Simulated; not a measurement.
**AuCu3-type ZrHg₃**

Computed with an electronic-structure code (plane waves, PAW, 420 eV cutoff): PBE, scalar-relativistic, no spin polarisation, 3×6×6 k-mesh, Gaussian smearing of 0.05 eV. The datasets are the program's generated set soft_2.

```yaml
crystal:
  lattice:
    - [8.89342, 0.00000, 0.00000]
    - [0.00000, 4.44671, 0.00000]
    - [0.00000, 0.00000, 4.44671]
  atoms:
    - { symbol: Zr, position: [0.00000, 0.00000, 0.00000] }
    - { symbol: Hg, position: [0.00000, 0.50000, 0.50000] }
    - { symbol: Hg, position: [0.25000, 0.50000, 0.00000] }
    - { symbol: Hg, position: [0.25000, 0.00000, 0.50000] }
    - { symbol: Zr, position: [0.50000, 0.00000, 0.00000] }
    - { symbol: Hg, position: [0.50000, 0.50000, 0.50000] }
    - { symbol: Hg, position: [0.75000, 0.50000, 0.00000] }
    - { symbol: Hg, position: [0.75000, 0.00000, 0.50000] }
```

The compound is reported in the structure type of the start.

The cell above (space group Pm-3m at a tolerance of 0.05 Å) comes from a relaxation within its symmetry on a finer mesh. All atoms were then moved at random (spread 0.05 Å) and the cell was relaxed without symmetry.

Task: What does it relax into?

Result: It doesn't stay. The energy falls by 5.6 meV/atom and the symmetry goes from Pm-3m to P4/mmm (No. 123, tolerance 0.05 Å), with a volume change of 0.2 %. It stays metallic.

The relaxed cell:

```xyz
8
Lattice="9.1656 0.0011 -0.0001 0.0006 4.5824 0.0001 -0.0001 0.0001 4.1935" Properties=species:S:1:pos:R:3 pbc="T T T"
Zr    0.0127    0.0066    0.0196
Hg    0.0123    2.2980    2.1163
Hg    2.3035    2.2976    0.0200
Hg    2.3043    0.0066    2.1166
Zr    4.5954    0.0072    0.0201
Hg    4.5953    2.2989    2.1165
Hg    6.8867    2.2981    0.0194
Hg    6.8871    0.0071    2.1159
```

Conventional cell at that tolerance: a = 4.58 Å, b = 4.58 Å, c = 4.19 Å, α = 90.00°, β = 90.00°, γ = 90.00°.

```tsv
step (a selection, trial steps included)	E − E(end) (meV/atom)
1	17.5
2	6.3
3	4.9
4	4.0
5	2.8
6	5.5
7	0.2
8	0.0
9	0.0
```

Scalar-relativistic only: spin–orbit splittings of the heavy atoms' levels are missing. The k-mesh is coarse, so small energy differences aren't converged.

Wall time of the runs with 8 atoms in the input, where recorded: PBE single point, 6.9 s; PBE cell relaxation, 6.8 min. They ran on 2 threads of Arm Neoverse V2. Launch command: `dft run input.yaml --threads 2 --pin off --max-ram 2662MiB --backend cpu --events-out ev --progress --plain --runs-dir out`. Each time covers all that its run computed. The hosts were shared, and the program was a development build.
